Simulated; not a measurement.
Theory: DFT PBE, scalar-relativistic, plane waves, PAW. All cells share a 420 eV cutoff and Γ-centred k meshes spaced at most about 0.3 Å⁻¹ (about 0.25 or finer for metals, 2π included). No spin polarisation.

All energies are static (0 K, no zero-point motion).

Two relaxed structures of Li₂Ge₂N₃:

A. Space group C2/m (No. 12), monoclinic, a = 11.152 Å, b = 3.224 Å, c = 5.047 Å, β = 108.3°. Li has 3 N at 2.03–2.11 Å and 1 N at 2.32 Å; Ge is surrounded by 4 N at 1.93–2.03 Å; N on a site of symmetry 2/m is surrounded by 2 Ge at 1.93 Å and 4 Li at 2.11 Å; N on a site of symmetry m is surrounded by 3 Ge at 1.94–2.03 Å, 1 Li at 2.03 Å and 1 Li at 2.32 Å.

B. Space group C2/m (No. 12), monoclinic, a = 10.311 Å, b = 3.095 Å, c = 5.366 Å, β = 108.5°. Li has 3 N at 2.19–2.21 Å and 2 N at 2.37 Å; Ge is surrounded by 4 N at 1.88–2.04 Å; around N on a site of symmetry 2/m lie 2 Ge at 1.88 Å and 4 Li at 2.19 Å; around N on a site of symmetry m lie 3 Ge at 1.95–2.04 Å, 1 Li at 2.21 Å and 2 Li at 2.37 Å.

**Question.** Which would you expect to be lower, and how large is the difference?

**Answer.** A is lower, by 48 meV/atom. A has space group C2/m (No. 12), 12.3 Å³/atom and no gap on its mesh; B has space group C2/m (No. 12), 11.6 Å³/atom and no gap. Counting N atoms around Ge and Li (those within 1.25 times the shortest such distance or 1.15 times the sum of covalent radii, 1.27 where that leaves under three; a plus sign parts nearer from farther groups), A has Li 3+1, Ge 4 and B has Li 5, Ge 4. The lower one is the more open, so pressure narrows the difference. Origin: A, invented, then shaken at random and relaxed again; B, invented. The lowest form computed isn't among them: it has space group Imm2 (No. 44), 11.9 Å³/atom and lies 28 meV/atom below the best shown.

In C2/m at 12.3 Å³/atom, C2/m at 11.6 Å³/atom an odd number of electrons in the primitive cell allows no gap without spin; a larger cell or a magnetic state could open one. Cells relaxed within their symmetry can be saddle points. Some structure types and database cells were kept out of the candidates from the start, so a known form may be missing.
